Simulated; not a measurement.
GeH4, relaxation

input.yaml:

```yaml
crystal:
  lattice:
    - [0.0, 4.25218, 0.0]
    - [4.14906, -2.12609, 0.0]
    - [-0.143244, 2.12609, -7.141737]
  atoms:
    - { symbol: Ge, position: [0.9258, 0.75, 0.75] }
    - { symbol: Ge, position: [0.0742, 0.25, 0.25] }
    - { symbol: H, position: [0.9698, 0.4509, 0.8035] }
    - { symbol: H, position: [0.3224, 0.0491, 0.6965] }
    - { symbol: H, position: [0.0302, 0.5491, 0.1965] }
    - { symbol: H, position: [0.6776, 0.9509, 0.3035] }
    - { symbol: H, position: [0.7493, 0.6467, 0.5765] }
    - { symbol: H, position: [0.6791, 0.8533, 0.9235] }
    - { symbol: H, position: [0.2507, 0.3533, 0.4235] }
    - { symbol: H, position: [0.3209, 0.1467, 0.0765] }
  symmetry: { tolerance: 0.0003 }
kpoints:
  mp_grid: { grid: [6, 6, 6], shift: [0, 0, 0] }
magnetization:
  spin_polarized: false
scf:
  occupations: { method: fermi_dirac }
  lower_state_search: "off"
hamiltonian:
  pseudopotentials: { kind: paw }
  xc: pbesol
basis:
  ecutwfc: 420
  fft_grid_basis: typed
relax:
  max_steps: 40
output:
  forces: true
  stress: true
  eigenvalues: true
  bader: true
  populations: true
  elf: true
  write_potential: true
  volumetric_format: npy
  dos:
    e_range: [-12, 8]
    de: 0.05
    projected: { site_lists: { Ge: [Ge], H: [H] } }
  write_density: true
checkpoint:
  read: saved_state
```

Run with:

```bash
dft run input.yaml --threads 2 --pin off --max-ram 2560MiB --backend cpu --events-out ev --progress --plain --runs-dir out
```

Origin of the cell: a known structure type with other elements, at an estimated volume, so it need not be a known compound.

The smearing width isn't typed, so it takes its default of 0.1 eV.

The saved state is a converged single point of the same cell.

Steps:

```
step  ΔF (meV/atom)  max force component (eV/Å)  SCF iterations  step was
   1            0.0                       0.758               5  accepted
   2          -22.0                       0.075               5  accepted
   3          -22.4                       0.014               5  accepted
   4          -22.4                       0.005               4  accepted
   5          -22.4                       0.006               5  accepted
   6          -22.5                       0.011               6  accepted
   7          -22.5                       0.008               5  accepted
   8          -22.5                       0.008               2  accepted
```

The starting structure.

Space group C2/c (No. 15); the run's cell has a = 4.252 Å, b = 4.662 Å, c = 7.453 Å, α = 98.46°, β = 73.42°, γ = 117.13°. Shortest distances: Ge–H 1.58 Å, H–H 2.44 Å.

The relaxed structure.

Space group C2/c (No. 15); the run's cell has a = 4.252 Å, b = 4.662 Å, c = 7.453 Å, α = 98.46°, β = 73.42°, γ = 117.13°. Shortest distances: Ge–H 1.53 Å, H–H 2.41 Å.

```
CELL_PARAMETERS angstrom
0.00000 4.25218 0.00000
4.14906 -2.12609 0.00000
-0.14324 2.12609 -7.14174
ATOMIC_POSITIONS crystal
Ge 0.91476 0.75000 0.75000
Ge 0.08524 0.25000 0.25000
H 0.95177 0.46968 0.81211
H 0.29420 0.03032 0.68789
H 0.04823 0.53032 0.18789
H 0.70580 0.96968 0.31211
H 0.73138 0.63876 0.58601
H 0.67864 0.86124 0.91399
H 0.26862 0.36124 0.41399
H 0.32136 0.13876 0.08601
```

* Free energy lowered by: 22.5 meV/atom
* Final pressure: 0.17 GPa
* Relaxation steps listed: 8
* Formation energy (elements under the same functional, gases as molecules, uncorrected): 0.101 eV/atom

Caveats: the SCF threshold is looser than advised for a stress; the relaxation held the start's symmetry, so the end may be a saddle point.

It ran for 80 s on 2 threads of Arm Neoverse V2, on a shared host, peak memory 0.5 GiB, from a saved density.
